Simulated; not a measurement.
A relaxation of cell and atoms of In2GaAs3, ordered on the zincblende lattice (P3m1) with 6 atoms a cell with a plane-wave code, at the level PBE. It starts from a guessed cell.

```yaml
crystal:
  lattice:
    - [4.0959278817, 0.0, 0.0]
    - [-2.0479639408, 3.5471775976, 0.0]
    - [0.0, 0.0, 10.0329333333]
  atoms:
    - { symbol: Ga, position: [0.0, 0.0, 0.0] }
    - { symbol: In, position: [0.6666666667, 0.3333333333, 0.6666666667] }
    - { symbol: In, position: [0.3333333333, 0.6666666667, 0.3333333333] }
    - { symbol: As, position: [0.6666666667, 0.3333333333, 0.9166666667] }
    - { symbol: As, position: [0.3333333333, 0.6666666667, 0.5833333333] }
    - { symbol: As, position: [0.0, 0.0, 0.25] }
kpoints:
  mp_grid: { grid: [6, 6, 2] }
hamiltonian:
  xc: pbe
scf:
  occupations: { method: fermi_dirac, width: 0.02 }
relax:
  f_tol: 0.005
  cell: {}
output:
  write_density: true
  write_potential: true
  elf: true
  volumetric_format: npy
```

The trajectory has 7 recorded frames, each with fractional positions and then forces in eV/Å along x, y and z. The last, and any step after a large change of cell, is solved on a basis re-selected at its cell; pressure is positive in compression.

Step 1: energy 0.0 meV/atom from step 1, largest force component 1.364 eV/Å, pressure +9.65 GPa; a = 4.096 Å, b = 4.096 Å, c = 10.033 Å, α = 90.00°, β = 90.00°, γ = 120.00°
```
Ga 0.0000 0.0000 0.0000     0.000   0.000   0.144
In 0.6667 0.3333 0.6667     0.000   0.000   0.015
In 0.3333 0.6667 0.3333     0.000   0.000  -0.154
As 0.6667 0.3333 0.9167     0.000   0.000   1.356
As 0.3333 0.6667 0.5833     0.000   0.000   0.002
As 0.0000 0.0000 0.2500     0.000   0.000  -1.364
```

Step 2: energy -109.9 meV/atom from step 1, largest force component 0.517 eV/Å, pressure -0.31 GPa; a = 4.288 Å, b = 4.288 Å, c = 10.474 Å, α = 90.00°, β = 90.00°, γ = 120.00°
```
Ga 0.0000 0.0000 0.9974     0.000   0.000   0.124
In 0.6667 0.3333 0.6772     0.000   0.000  -0.067
In 0.3333 0.6667 0.3249     0.000   0.000   0.063
As 0.6667 0.3333 0.9359     0.000   0.000  -0.517
As 0.3333 0.6667 0.5824     0.000   0.000   0.013
As 0.0000 0.0000 0.2322     0.000   0.000   0.385
```

Q: Estimate where the relaxation ends.

A:
Step 3: energy -115.7 meV/atom from step 1, largest force component 0.088 eV/Å, pressure -0.36 GPa; a = 4.292 Å, b = 4.292 Å, c = 10.486 Å, α = 90.00°, β = 90.00°, γ = 120.00°
```
Ga 0.0000 0.0000 0.0009     0.000   0.000  -0.031
In 0.6667 0.3333 0.6719     0.000   0.000   0.088
In 0.3333 0.6667 0.3275     0.000   0.000   0.049
As 0.6667 0.3333 0.9285     0.000   0.000  -0.004
As 0.3333 0.6667 0.5824     0.000   0.000  -0.047
As 0.0000 0.0000 0.2387     0.000   0.000  -0.055
```

Step 4: energy -116.2 meV/atom from step 1, largest force component 0.009 eV/Å, pressure -0.09 GPa; a = 4.277 Å, b = 4.277 Å, c = 10.496 Å, α = 90.00°, β = 90.00°, γ = 120.00°
```
Ga 0.0000 0.0000 0.0003     0.000   0.000   0.007
In 0.6667 0.3333 0.6733     0.000   0.000   0.006
In 0.3333 0.6667 0.3280     0.000   0.000   0.007
As 0.6667 0.3333 0.9286     0.000   0.000  -0.006
As 0.3333 0.6667 0.5822     0.000   0.000  -0.009
As 0.0000 0.0000 0.2376     0.000   0.000  -0.005
```

Step 5: energy -116.2 meV/atom from step 1, largest force component 0.006 eV/Å, pressure -0.01 GPa; a = 4.276 Å, b = 4.276 Å, c = 10.488 Å, α = 90.00°, β = 90.00°, γ = 120.00°
```
Ga 0.0000 0.0000 0.0003     0.000   0.000   0.006
In 0.6667 0.3333 0.6733     0.000   0.000   0.000
In 0.3333 0.6667 0.3280     0.000   0.000   0.002
As 0.6667 0.3333 0.9286     0.000   0.000  -0.002
As 0.3333 0.6667 0.5822     0.000   0.000  -0.002
As 0.0000 0.0000 0.2376     0.000   0.000  -0.004
```

Step 6: energy -116.2 meV/atom from step 1, largest force component 0.001 eV/Å, pressure 0.00 GPa; a = 4.276 Å, b = 4.276 Å, c = 10.487 Å, α = 90.00°, β = 90.00°, γ = 120.00°
```
Ga 0.0000 0.0000 0.0003     0.000   0.000   0.001
In 0.6667 0.3333 0.6733     0.000   0.000   0.000
In 0.3333 0.6667 0.3280     0.000   0.000   0.000
As 0.6667 0.3333 0.9286     0.000   0.000   0.000
As 0.3333 0.6667 0.5822     0.000   0.000   0.000
As 0.0000 0.0000 0.2376     0.000   0.000  -0.001
```

Step 7: energy -117.0 meV/atom from step 1, largest force component 0.002 eV/Å, pressure +0.01 GPa; a = 4.276 Å, b = 4.276 Å, c = 10.487 Å, α = 90.00°, β = 90.00°, γ = 120.00°
```
Ga 0.0000 0.0000 0.0003     0.000   0.000   0.002
In 0.6667 0.3333 0.6733     0.000   0.000   0.000
In 0.3333 0.6667 0.3280     0.000   0.000   0.001
As 0.6667 0.3333 0.9286     0.000   0.000   0.000
As 0.3333 0.6667 0.5822     0.000   0.000   0.000
As 0.0000 0.0000 0.2376     0.000   0.000  -0.002
```

The walk took 6 steps and changed the volume by +13.9 %. The last SCF, on a fresh basis, lies 117 meV an atom below the first. At the end: it is trigonal, P3m1 (No. 156); a = 4.276 Å, c = 10.487 Å in the conventional setting, 27.67 Å³ an atom. Ga is surrounded by 4 As at 2.49–2.58 Å; In is surrounded by 4 As at 2.65–2.68 Å; In is surrounded by 4 As at 2.64–2.67 Å; As is surrounded by 3 Ga at 2.58 Å and 1 In at 2.68 Å; As is surrounded by 4 In at 2.65–2.67 Å; As is surrounded by 1 Ga at 2.49 Å and 3 In at 2.64 Å.

Command: `dft run input.yaml --threads 4 --pin off --max-ram 6451MiB --backend cpu --events-out ev --progress --plain --runs-dir out`. Wall time 32 s on 4 threads of AMD EPYC (Zen 3), with other jobs on the host; peak host memory 0.61 GiB.

No spin polarisation and no zero-point or thermal motion; the cell was built from a prototype and may be hypothetical.
